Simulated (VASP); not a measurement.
# Settings for SnO: optical spectrum of independent particles

SnO, P4/nmm (no. 129), 4 atoms in the cell. LDA, independent-particle dielectric function; PAW potentials Sn_d, O (LDA set). VASP 6.6.1.

Wanted: ε at zero frequency, electronic within 1 %; spectrum (imaginary part of ε) within 10 %.

POSCAR:
```
SnO
1.0
    3.8136952200      0.0000000000      0.0000000000
    0.0000000000      3.8136952200      0.0000000000
    0.0000000000      0.0000000000      4.8869133000
Sn O
2 2
Direct
    0.5000000000      0.0000000000      0.7646261400
    0.0000000000      0.5000000000      0.2353738600
    0.0000000000      0.0000000000      0.0000000000
    0.5000000000      0.5000000000      0.0000000000
```

The series start from Bands in all (NBANDS): 40; Plane-wave cutoff (eV): 450; Energy points: 2000; k mesh: 7 × 7 × 6; Precision mode: Accurate; Electronic algorithm: Normal. Each series keeps the choices made before it, and each single choice may use up half of a tolerance. Times cover all steps of a run.

## Bands in all (NBANDS)

| Bands in all (NBANDS) | ε at zero frequency, electronic | Spectrum (imaginary part of ε), largest deviation against the largest value | Time (s) |
|---|---|---|---|
| 26 | 7.758 | 10 % | 19 |
| 32 | 8.072 | 3.4 % | 19 |
| 40 | 8.173 | 0.84 % | 21 |
| 52 | 8.222 | 0.71 % | 25 |
| 68 | 8.256 | 0.77 % | 29 |
| 100 (reference) | 8.277 | 0 % | 40 |

## Plane-wave cutoff (eV)

| Plane-wave cutoff (eV) | ε at zero frequency, electronic | Spectrum (imaginary part of ε), largest deviation against the largest value | Time (s) |
|---|---|---|---|
| 240 | 8.182 | 9.1 % | 13 |
| 300 | 8.21 | 3.5 % | 14 |
| 360 | 8.23 | 1.6 % | 17 |
| 450 | 8.256 | 0.28 % | 29 |
| 540 (reference) | 8.26 | 0 % | 47 |

## Energy points

| Energy points | ε at zero frequency, electronic | Spectrum (imaginary part of ε), largest deviation against the largest value | Time (s) |
|---|---|---|---|
| default | 8.23 | 1 % | 16 |
| 1500 | 8.23 | 0.55 % | 17 |
| 2000 | 8.23 | 0.12 % | 17 |
| 4000 (reference) | 8.23 | 0 % | 21 |

## k mesh

| k mesh | ε at zero frequency, electronic | Spectrum (imaginary part of ε), largest deviation against the largest value | Time (s) |
|---|---|---|---|
| 3 × 3 × 3 | 8.631 | 122 % | 10 |
| 4 × 4 × 3 | 8.98 | 98 % | 12 |
| 5 × 5 × 4 | 8.413 | 43 % | 14 |
| 7 × 7 × 6 | 8.23 | 34 % | 16 |
| 9 × 9 × 7 | 8.236 | 20 % | 20 |
| 11 × 11 × 9 | 8.229 | 8.9 % | 35 |
| 14 × 14 × 11 (reference) | 8.228 | 0 % | 66 |

## Precision mode

| Precision mode | ε at zero frequency, electronic | Spectrum (imaginary part of ε), largest deviation against the largest value | Time (s) |
|---|---|---|---|
| Accurate | 8.228 | 0 % | 66 |
| Normal | 8.228 | 0.016 % | 46 |
| Single | 8.228 | 0.025 % | 46 |

## Electronic algorithm

| Electronic algorithm | ε at zero frequency, electronic | Spectrum (imaginary part of ε), largest deviation against the largest value | Time (s) |
|---|---|---|---|
| Normal | 8.228 | 0 % | 46 |
| Fast | 8.228 | 0.19 % | 45 |

## Question

The rows run from the loosest to the tightest (no order: precision mode, electronic algorithm). For each series: choose the loosest value from which every tighter one stays within half of the tolerance; where there is no order, keep the first row unless others stay within half of the tolerance and take at least 30 % less time, and then take the fastest.

## Answer

- Bands in all (NBANDS): 68
- Plane-wave cutoff (eV): 360
- Energy points: default
- k mesh: 14 × 14 × 11, the tightest run, since the next looser one is off by more than half of the tolerance (convergence isn't shown beyond it)
- Precision mode: Normal
- Electronic algorithm: Normal

## All choices together

| Input | ε at zero frequency, electronic | Spectrum (imaginary part of ε), largest deviation against the largest value |
|---|---|---|
| bands, energy points, smearing and complex shift left to the defaults, ground-state mesh (naive) | 7.49 | 21 % |
| chosen settings | 8.228 | 1.9 % |
| reference settings throughout | 8.28 | 0 % |

The chosen settings stay within the tolerance of the reference run, but the reference itself isn't shown to be converged in: k mesh.

## The input

INCAR.step1:
```
EDIFF = 1E-7 ; ENCUT = 360
GGA = CA ; ISMEAR = 0
KPAR = 4 ; LASPH = T
LCHARG = T ; LWAVE = F
PREC = Normal ; SIGMA = 0.02
```

INCAR.step2:
```
ALGO = Normal ; CSHIFT = 0.1
EDIFF = 1E-6 ; ENCUT = 360
GGA = CA ; ICHARG = 11
ISMEAR = 0 ; KPAR = 4
LASPH = T ; LCHARG = F
LOPTICS = T ; LWAVE = F
NBANDS = 68 ; PREC = Normal
SIGMA = 0.05
```

KPOINTS.step1:
```
k-points
0
Gamma
  7 7 6
```

KPOINTS.step2:
```
Automatic mesh
0
Gamma
  14 14 11
  0 0 0
```

Commands (each step's output is kept before the next begins):
```
cat potpaw_LDA.64/Sn_d/POTCAR potpaw_LDA.64/O/POTCAR > POTCAR
cp INCAR.step1 INCAR
cp KPOINTS.step1 KPOINTS
mpirun -np 4 vasp_std > vasp.out
cp INCAR.step2 INCAR
cp KPOINTS.step2 KPOINTS
mpirun -np 4 vasp_std > vasp.out
```

Limits: Spin-orbit coupling is left out, which can matter with atoms this heavy; the pull between electron and hole is left out; ε and the spectrum are means over the tensor's diagonal, which can differ by direction here; spectra are compared up to 20 eV.

The chosen input took VASP 6.6.1 46 s on 4 cores (Intel Xeon Platinum 8488C (Sapphire Rapids)), a shared host.

## An input that fails: one empty band

It runs to its end, but against the unchanged starting input it is off by 43 % in the ε at zero frequency, electronic, 44 % in the spectrum (imaginary part of ε).

Changes against the starting input:
```
(step 2)
- NBANDS = 40
+ NBANDS = 21
```
